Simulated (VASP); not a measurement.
# SiC: convergence, deformation potentials

SiC, F-43m (no. 216), 2 atoms in the cell. PBE, deformation potentials by finite strains; PAW potentials Si, C (PBE set). VASP 6.6.1.

Wanted: gap deformation potential per relative change of volume within 0.05 eV; valence deformation potential b within 0.03 eV.

Strains: hydrostatic, tetragonal.

The series start from Step (strain, or relative change of volume): 0.01; Cutoff ENCUT (eV): 520; Mesh of the SCF: 9x9x9; SCF threshold EDIFF (eV): 1e-8; PREC: Accurate. Each series keeps the choices made before it, and each single choice may use up half of a tolerance. Times cover all steps of a run.

## Step (strain, or relative change of volume)

| Step (strain, or relative change of volume) | Gap deformation potential per relative change of volume (eV) | Valence deformation potential b (eV) | Time (s) |
|---|---|---|---|
| 0.04 | 0.908 | -2.260 | 123 |
| 0.02 | 0.909 | -2.256 | 123 |
| 0.01 | 0.905 | -2.255 | 122 |
| 0.005 (reference) | 0.920 | -2.253 | 122 |

Chosen: 0.04, the loosest value from which every tighter one stays within half of the tolerance.

## Cutoff ENCUT (eV)

| Cutoff ENCUT (eV) | Gap deformation potential per relative change of volume (eV) | Valence deformation potential b (eV) | Time (s) |
|---|---|---|---|
| 280 | 2.305 | -2.690 | 115 |
| 340 | 1.238 | -2.343 | 116 |
| 400 | 0.967 | -2.288 | 118 |
| 520 | 0.908 | -2.260 | 123 |
| 640 (reference) | 0.910 | -2.262 | 130 |

Chosen: 520.

## Mesh of the SCF

| Mesh of the SCF | Gap deformation potential per relative change of volume (eV) | Valence deformation potential b (eV) | Time (s) |
|---|---|---|---|
| 3x3x3 | 0.974 | -2.269 | 110 |
| 5x5x5 | 0.916 | -2.261 | 112 |
| 6x6x6 | 0.911 | -2.260 | 114 |
| 9x9x9 | 0.908 | -2.260 | 123 |
| 12x12x12 (reference) | 0.906 | -2.260 | 137 |

Chosen: 5x5x5.

## SCF threshold EDIFF (eV)

| SCF threshold EDIFF (eV) | Gap deformation potential per relative change of volume (eV) | Valence deformation potential b (eV) | Time (s) |
|---|---|---|---|
| 0.0001 | 0.914 | -2.262 | 111 |
| 1e-5 | 0.916 | -2.261 | 111 |
| 1e-6 | 0.916 | -2.262 | 111 |
| 1e-8 (reference) | 0.916 | -2.261 | 112 |

Chosen: 0.0001.

## PREC

| PREC | Gap deformation potential per relative change of volume (eV) | Valence deformation potential b (eV) | Time (s) |
|---|---|---|---|
| Accurate | 0.914 | -2.262 | 111 |
| Normal | 0.914 | -2.262 | 109 |

Chosen: Accurate; no other choice that stays within half of the tolerance saves 30 % of the time.

## All choices together

| Input | Gap deformation potential per relative change of volume (eV) | Valence deformation potential b (eV) | Time (s) |
|---|---|---|---|
| default ENCUT, PREC, EDIFF and LASPH (naive) | 1.217 | -2.385 | 111 |
| chosen settings | 0.914 | -2.262 | 111 |
| reference settings throughout | 0.910 | -2.253 | 154 |

The tolerance is met.

## The input

INCAR.step1:
```
PREC = Accurate
ENCUT = 520
EDIFF = 1E-8
LREAL = False
LASPH = True
LWAVE = False
LCHARG = False
ALGO = Normal
NELM = 100
ISMEAR = 0
SIGMA = 0.01
EFERMI = MIDGAP
GGA = PE
IBRION = 2
ISIF = 3
NSW = 60
EDIFFG = -0.001
```

INCAR.step2, as INCAR.step1 but for:
```
- IBRION = 2
- ISIF = 3
- NSW = 60
- EDIFFG = -0.001
+ ISYM = 0
+ NBANDS = 12
```

INCAR.step3, as INCAR.step2 but for:
```
- EDIFF = 1E-8
- ISYM = 0
+ EDIFF = 1E-4
+ ICORELEVEL = 1
```

KPOINTS.step1:
```
k-points
0
Gamma
  12 12 12
```

KPOINTS.step2:
```
k-points
0
Gamma
  14 14 14
```

KPOINTS.step3:
```
Automatic mesh
0
Gamma
  5 5 5
  0 0 0
```

KPOINTS_OPT:
```
Gamma, valence top, conduction bottom
5
Reciprocal
 0.0000000000  0.0000000000  0.0000000000 1
 0.0000000000  0.0000000000  0.0000000000 1
 0.5000000000  0.5000000000  0.0000000000 1
 0.0000000000  0.5000000000  0.5000000000 1
 0.5000000000  0.0000000000  0.5000000000 1
```

POSCAR.step1:
```
SiC
1.0
    0.0000000000      2.1790000000      2.1790000000
    2.1790000000      0.0000000000      2.1790000000
    2.1790000000      2.1790000000      0.0000000000
Si C
1 1
Direct
    0.0000000000      0.0000000000      0.0000000000
    0.7500000000      0.7500000000      0.7500000000
```

POSCAR.step2:
```
Si C
 1.0000000000000000
    -0.0000000000000000    2.1897023080264382    2.1897023080264382
     2.1897023080264382   -0.0000000000000000    2.1897023080264382
     2.1897023080264382    2.1897023080264382   -0.0000000000000000
 Si  C
   1   1
Direct
  0.0000000000000000  0.0000000000000000 -0.0000000000000000
  0.7500000000000000  0.7500000000000000  0.7500000000000000
```

POSCAR.step3:
```
Si C
 1.0000000000000000
    -0.0000000000000000    2.1607000552662177    2.1607000552662177
     2.1607000552662177   -0.0000000000000000    2.1607000552662177
     2.1607000552662177    2.1607000552662177   -0.0000000000000000
 Si  C
   1   1
Direct
  0.0000000000000000  0.0000000000000000 -0.0000000000000000
  0.7499999999999999  0.7499999999999999  0.7499999999999999
```

POSCAR.step4:
```
Si C
 1.0000000000000000
    -0.0000000000000000    2.2190938469641255    2.2190938469641255
     2.2190938469641255   -0.0000000000000000    2.2190938469641255
     2.2190938469641255    2.2190938469641255   -0.0000000000000000
 Si  C
   1   1
Direct
  0.0000000000000000  0.0000000000000000 -0.0000000000000000
  0.7499999999999999  0.7499999999999999  0.7499999999999999
```

POSCAR.step5:
```
Si C
 1.0000000000000000
     0.0000000000000000    2.2188983388001242    2.1313102464790665
     2.2188983388001242    0.0000000000000000    2.1313102464790665
     2.2188983388001242    2.2188983388001242    0.0000000000000000
 Si  C
   1   1
Direct
  0.0000000000000000  0.0000000000000000 -0.0000000000000000
  0.7500000000000000  0.7500000000000000  0.7499999999999998
```

POSCAR.step6:
```
Si C
 1.0000000000000000
     0.0000000000000000    2.1605062772527526    2.2480943695738098
     2.1605062772527526    0.0000000000000000    2.2480943695738098
     2.1605062772527526    2.1605062772527526    0.0000000000000000
 Si  C
   1   1
Direct
  0.0000000000000000 -0.0000000000000000  0.0000000000000000
  0.7499999999999998  0.7500000000000000  0.7500000000000000
```

Commands (each step's output is kept before the next begins):
```
cat potpaw_PBE.64/Si/POTCAR potpaw_PBE.64/C/POTCAR > POTCAR
cp INCAR.step1 INCAR
cp KPOINTS.step1 KPOINTS
cp POSCAR.step1 POSCAR
mpirun -np 2 vasp_std > vasp.out
cp CONTCAR POSCAR
cp INCAR.step2 INCAR
cp KPOINTS.step2 KPOINTS
cp POSCAR.step2 POSCAR
mpirun -np 2 vasp_std > vasp.out
cp INCAR.step3 INCAR
cp KPOINTS.step3 KPOINTS
cp POSCAR.step3 POSCAR
mpirun -np 2 vasp_std > vasp.out
cp POSCAR.step4 POSCAR
mpirun -np 2 vasp_std > vasp.out
cp POSCAR.step5 POSCAR
mpirun -np 2 vasp_std > vasp.out
cp POSCAR.step6 POSCAR
mpirun -np 2 vasp_std > vasp.out
```

Limits: Shifts of single edges take the deepest core levels as the reference, which a strain moves a little too.

The chosen input took VASP 6.6.1 111 s on 2 cores (AMD EPYC 9R45 (Zen 5)), a shared host.

## An input that fails: strain step below the numerical noise

It runs to its end, but against the unchanged starting input it is off by 1.595 eV in the gap deformation potential per relative change of volume, 0.245 eV in the valence deformation potential b.

Step (strain; for the hydrostatic kind the relative change of volume): 0.01 becomes 2e-5.

Changes against the starting input:
```
(POSCAR.step3)
-    -0.0000000000000000    2.1824154518404146    2.1824154518404146
-     2.1824154518404146   -0.0000000000000000    2.1824154518404146
-     2.1824154518404146    2.1824154518404146   -0.0000000000000000
+    -0.0000000000000000    2.1896877100597112    2.1896877100597112
+     2.1896877100597112   -0.0000000000000000    2.1896877100597112
+     2.1896877100597112    2.1896877100597112   -0.0000000000000000
(POSCAR.step4)
-    -0.0000000000000000    2.1970134942606343    2.1970134942606343
-     2.1970134942606343   -0.0000000000000000    2.1970134942606343
-     2.1970134942606343    2.1970134942606343   -0.0000000000000000
+    -0.0000000000000000    2.1897169060904851    2.1897169060904851
+     2.1897169060904851   -0.0000000000000000    2.1897169060904851
+     2.1897169060904851    2.1897169060904851   -0.0000000000000000
-  0.7499999999999999  0.7499999999999999  0.7499999999999999
+  0.7500000000000000  0.7500000000000000  0.7500000000000000
(POSCAR.step5)
-     0.0000000000000000    2.1970013157198598    2.1751042926395954
-     2.1970013157198598    0.0000000000000000    2.1751042926395954
-     2.1970013157198598    2.1970013157198598    0.0000000000000000
+     0.0000000000000000    2.1897169060418249    2.1896731119956647
+     2.1897169060418249    0.0000000000000000    2.1896731119956647
+     2.1897169060418249    2.1897169060418249    0.0000000000000000
-  0.7499999999999999  0.7499999999999999  0.7500000000000000
+  0.7499999999999999  0.7499999999999999  0.7500000000000002
(POSCAR.step6)
-     0.0000000000000000    2.1824033003330170    2.2043003234132810
-     2.1824033003330170    0.0000000000000000    2.2043003234132810
-     2.1824033003330170    2.1824033003330170    0.0000000000000000
+     0.0000000000000000    2.1896877100110514    2.1897315040572121
+     2.1896877100110514    0.0000000000000000    2.1897315040572121
+     2.1896877100110514    2.1896877100110514    0.0000000000000000
-  0.7499999999999999  0.7499999999999999  0.7500000000000001
+  0.7500000000000000  0.7499999999999998  0.7500000000000000
```
